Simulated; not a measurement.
Method: DFT PBE, scalar-relativistic, plane waves, PAW. All cells share a 420 eV cutoff and Γ-centred k meshes spaced at most about 0.3 Å⁻¹ (about 0.25 or finer for metals, 2π included). No spin polarisation.

Each guess is relaxed in cell and atoms at zero pressure, on a coarse mesh first where it starts far from rest and then on a converged one. The steps can't lower the symmetry of the start, but it can rise. Energies are static (0 K, no zero-point motion).

Two unrelaxed guesses for Sc2Ta:

A.

```
Sc Ta
1.0
     2.91896    0.00000    0.00000
     0.00000    2.91896    0.00000
     0.00000    0.00000    5.57690
Sc Ta
2 1
Direct
  0.50000 0.50000 0.27000
  0.50000 0.50000 0.73000
  0.00000 0.00000 0.00000
```

B.

```
Sc Ta
1.0
     3.72923    0.00000    0.00000
    -1.86461    3.22961    0.00000
     0.00000    0.00000    3.85479
Sc Ta
2 1
Direct
  0.33333 0.66667 0.50000
  0.66667 0.33333 0.50000
  0.00000 0.00000 0.00000
```

Question: Where do they end, and which end is lower?

Answer: B ends lower, by 35 meV/atom. A: P4/mmm at 15.8 Å³/atom → P4/mmm at 22.8 Å³/atom; B: P6/mmm at 15.5 Å³/atom → P6/mmm at 20.9 Å³/atom. Counting all near atoms (those within 1.25 times the shortest distance at each site), the end of A has Sc 9, Ta 12 and the end of B has Sc 11, Ta 14. End of A. Conventional cell: a = 2.991 Å, c = 7.652 Å. Sc is surrounded by 4 Sc at 2.99 Å, 4 Ta at 3.04 Å and 1 Sc at 3.28 Å; Ta is surrounded by 4 Ta at 2.99 Å and 8 Sc at 3.04 Å. End of B. Conventional cell: a = 4.956 Å, c = 2.952 Å. Sc has 5 Sc at 2.86–2.95 Å and 6 Ta at 3.22 Å; Ta has 2 Ta at 2.95 Å and 12 Sc at 3.22 Å.

Cells without such a test can be saddle points. Shaken at random and relaxed again, the end of B came back. Neither end is the lowest form computed: that has Sc and Ta ordered on hcp sites, space group Cmcm (No. 63) and lies 85 meV/atom below the better end. Even the lowest of the cells shown lies +0.18 eV/atom against the elements. These runs have no spin–orbit coupling, which can matter for Ta. Some types were kept out of the candidates beforehand, so the set may lack a known form.
